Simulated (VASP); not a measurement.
Wanted: the native input for a VASP 6.6.1 run.

```
Task                   : relaxation of cell and atoms
Functional             : PBEsol
Potentials or basis    : VASP PAW PBE potentials, release 64 (In_d, Sb, As)
Cutoff                 : 600 eV
k mesh                 : 2 × 2 × 2
Occupations            : gaussian, width 0.02 eV
Spin                   : no spin polarisation
Further INCAR settings : ALGO = Fast; EDIFF = 1e-07; IBRION = 2; EDIFFG = -0.005; NSW = 60; ISIF = 3
```

The structure of In2SbAs lies in POSCAR:

```
In2SbAs
1.0
   -3.1850861800     -6.3701723700     -3.1850861800
   -6.3701723700      3.1850861800      3.1850861800
    0.0000000000      6.3701723700     -6.3701723700
In Sb As
8 4 4
Direct
    0.6250000000      0.4375000000      0.6562500000
    0.1250000000      0.1875000000      0.7812500000
    0.6250000000      0.4375000000      0.1562500000
    0.1250000000      0.1875000000      0.2812500000
    0.6250000000      0.9375000000      0.9062500000
    0.6250000000      0.9375000000      0.4062500000
    0.1250000000      0.6875000000      0.5312500000
    0.1250000000      0.6875000000      0.0312500000
    0.5000000000      0.2500000000      0.8750000000
    0.5000000000      0.2500000000      0.3750000000
    0.0000000000      0.0000000000      0.5000000000
    0.0000000000      0.0000000000      0.0000000000
    0.5000000000      0.7500000000      0.6250000000
    0.0000000000      0.5000000000      0.7500000000
    0.5000000000      0.7500000000      0.1250000000
    0.0000000000      0.5000000000      0.2500000000
```

The cell comes from a database or a generator and needn't be the stable form of this composition.

The input as run:

INCAR

```
SYSTEM = In2SbAs
PREC = Accurate
ENCUT = 600
EDIFF = 1E-7
ISMEAR = 0
SIGMA = 0.02
LREAL = .FALSE.
LASPH = .TRUE.
NELM = 80
ALGO = Fast
ISIF = 3
LWAVE = .FALSE.
LCHARG = .FALSE.
GGA = PS
IBRION = 2
NSW = 60
EDIFFG = -0.005
KPAR = 2
```

KPOINTS

```
regular mesh
0
G
  2 2 2
  0 0 0
```

Potentials or basis: VASP PAW PBE potentials, release 64 (In_d, Sb, As).

Run with:

```console
$ cat potpaw_PBE.64/In_d/POTCAR potpaw_PBE.64/Sb/POTCAR potpaw_PBE.64/As/POTCAR > POTCAR
$ mpirun -np 8 vasp_std > vasp.out
```

It gave:

| Property | Result |
| --- | --- |
| Relaxed volume | 31.45 Å³/atom |
| Relaxed cell | a = 7.740 Å, b = 7.725 Å, c = 8.935 Å, α = 89.83°, β = 106.81°, γ = 99.87° |
| Space group after relaxing (to 0.05 Å) | Cm (No. 8) |
| Energy gained by relaxing | 38.2 meV/atom |
| Ionic steps | 21 |
| Pressure after relaxing | 0.0 GPa |
| Band gap on the k mesh | 0.11 eV |

Caveat: the k mesh is coarse (spacing up to 0.43 Å⁻¹), so the values aren't converged; the PAW data sets were made with another functional, which shifts forces and pressure a little; spin-orbit coupling is left out, which moves the levels of the heavy elements.

Run time: 37 min on 8 MPI ranks on Intel(R) Xeon(R) Platinum 8488C (Sapphire Rapids), on a shared host, peak memory 0.42 GiB a rank.
